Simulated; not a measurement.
LaMnO3, single run

input.yaml:

```yaml
crystal:
  lattice:
    - [3.970684, 0.0, 0.0]
    - [0.0, 3.970684, 0.0]
    - [0.0, 0.0, 3.970684]
  atoms:
    - { symbol: Mn, position: [0.5, 0.5, 0.5] }
    - { symbol: O, position: [0.5, 0.5, 0.0] }
    - { symbol: O, position: [0.0, 0.5, 0.5] }
    - { symbol: O, position: [0.5, 0.0, 0.5] }
    - { symbol: La, position: [0.0, 0.0, 0.0] }
  symmetry: { tolerance: 0.0003 }
kpoints:
  mp_grid: { grid: [5, 5, 5], shift: [0, 0, 0] }
magnetization:
  spin_polarized: false
scf:
  occupations: { method: tetrahedron_uncorrected }
hamiltonian:
  pseudopotentials: { kind: paw }
  xc: r2scan
  hubbard: { sites: [{ species: La, l: f, u_eff: 6.0 }], double_counting: fll }
basis:
  ecutwfc: 500
output:
  forces: true
  stress: true
  eigenvalues: true
```

Launch command:

```bash
dft run input.yaml --threads 1 --pin off --max-ram 2560MiB --backend cpu --events-out ev --progress --plain --runs-dir out
```

Origin of the cell: a known structure type with other elements, at an estimated volume, so it need not be a known compound.

Output (shortened):

```
Mn: projections on atomic orbitals take those of the free atom [Ne] 3s2 3p6 3d5 4s2, of charge +0.00 (hamiltonian.pseudopotentials.projection_atoms); the dataset's partial waves leave at most […]
O: projections on atomic orbitals take those of the free atom [He] 2s2 2p4, of charge +0.00 (hamiltonian.pseudopotentials.projection_atoms); the dataset's partial waves leave at most 1.9e-8 o […]
La: projections on atomic orbitals take those of the free atom [Kr 4d10] 4f0 5s2 5p6 5d1 6s2, of charge +0.00 (hamiltonian.pseudopotentials.projection_atoms); the dataset's partial waves leav […]
band count auto-derived: 28 (N_el = 44.0; filled up to band 22; 27 by the electrons, moments and atoms)
Pseudopotentials: kind: paw
Pseudopotential: Mn, paw, valence charge 15, recommended cutoff 500 eV (meta_gga), Mn.paw
Pseudopotential: O, paw, valence charge 6, recommended cutoff 500 eV (meta_gga), O.paw
Pseudopotential: La, paw, valence charge 11, recommended cutoff 500 eV (meta_gga), La.paw
Functional definition: r2SCAN
  exchange = r2scan_x(k0 = k0, k1 = k1, a1 = a1)
  correlation = r2scan_c
[… 15 lines left out …]
Initial density: superposition of atomic densities (chi_scale 0.1, normalization cell, long waves kept (reshape's long-wave potential 0.00 eV rms))
Functional: x = r2scan, c = r2scan; τ floored in thin density (d = 2e-4 eV/Å³)
SCF iter   1: F=—  HF=-11879.278856 eV  Δρ=1.74e-1  dr2=1.81e1  dr2_τ=2.63e-1
SCF iter   2: F=—  HF=-11879.799357 eV  Δρ=1.39e-1  dr2=9.00e0  dr2_τ=5.76e-1  defer=3
SCF iter   3: F=—  HF=-11878.375077 eV  Δρ=4.79e-2  dr2=7.38e-1  dr2_τ=3.32e-2  defer=6
SCF iter   4: F=—  HF=-11878.707556 eV  Δρ=4.38e-2  dr2=1.15e0  dr2_τ=6.12e-2  defer=10
SCF iter   5: F=—  HF=-11878.578620 eV  Δρ=1.96e-2  dr2=2.44e-1  dr2_τ=4.27e-3  defer=10
SCF iter   6: F=—  HF=-11878.548390 eV  Δρ=6.91e-3  dr2=3.28e-2  dr2_τ=7.62e-4  defer=10
SCF iter   7: F=—  HF=-11878.544700 eV  Δρ=2.83e-3  dr2=5.19e-3  dr2_τ=8.85e-5  defer=9
SCF iter   8: F=—  HF=-11878.543984 eV  Δρ=2.86e-4  dr2=6.62e-5  dr2_τ=7.17e-7  defer=10
SCF iter   9: F=—  HF=-11878.543992 eV  Δρ=9.52e-5  dr2=5.51e-6  dr2_τ=1.69e-7  defer=10
SCF iter  10: F=-11878.543990 eV  HF=-11878.543990 eV  Δρ=7.24e-6  dr2=2.77e-8  dr2_τ=1.23e-9
SCF 1 converged in 10 iterations: F = -11878.543990 eV  dr2 = 2.77e-8
SCF converged after 10 iterations
Free energy (F): -11878.543990 eV
Harris-Foulkes:  -11878.543990 eV  (|F-HF|=1.95e-8)
Internal energy: -11878.525303 eV  (E = F + TS)
E sigma→0 (E₀):  -11878.543990 eV
Entropy (-TS):   -0.018688 eV (-3.738 meV/atom)
Fermi energy:    12.948915 eV
--- Per-component energies (eV) ---
  E_band       = -270.635440
  E_kinetic    = 1016.216284
  E_local      = -3576.230241  (includes V_loc(G=0)·N_el)
  E_nonlocal   = 475.506139
  E_hartree    = 1445.951715
  E_xc         = -461.525625
  E_vxc        = -637.073383  (∫ρ·V_xc dr)
  E_hubbard    = 0.330062  (on-site DFT+U / exact-exchange correction)
  E_vhub       = 0.326750  (the Hubbard potential's part of the band-sum identity)
  E_paw        = -7222.550665  (= ΣΔE_a)
  E_vpaw       = -480.191368  (= ΣTr[D̂ρ^β])
  E_aug_tail   = 0.003169  (compensation charges beyond the density's cutoff)
  E_vtau       = 38.898007  (kinetic-family band-sum trace: ∫τ·v_τ [+ j·A + Jᵃ·Aᵃ] dr)
  E_ewald      = -3555.915787
  E_core_change = -0.310353  (= ΣΔE_core)
  E_smearing   = -0.018688  (= −TS)
  Σ components = -11878.543990   (vs F -11878.543990, Δ=0.00e0)
--- Forces (eV/Å), atoms counted from 1 ---
  atom   1  Mn     0.000000    -0.000000     0.000000
  atom   2  O      0.000000    -0.000000     0.000000
  atom   3  O      0.000000    -0.000000     0.000000
  atom   4  O      0.000000    -0.000000     0.000000
  atom   5  La     0.000000     0.000000    -0.000000
  max |Σ_I F_I| component: 0.0 eV/Å
--- Stress (GPa, compression-positive) ---
      -19.177685       0.000000       0.000000
        0.000000     -19.177685       0.000000
        0.000000       0.000000     -19.177685
  P = ⅓ Tr σ = -19.1777 GPa (-191.777 kbar)
Occupation matrices written to <dir>
```

Caveats: no spin polarisation, so a magnetic state may lie lower; no spin-orbit coupling, though heavy elements are present; the k mesh is coarse if the cell is a metal.

Time: 5.5 s of wall time on 1 CPU thread(s) of a shared host, from the program's own first density.
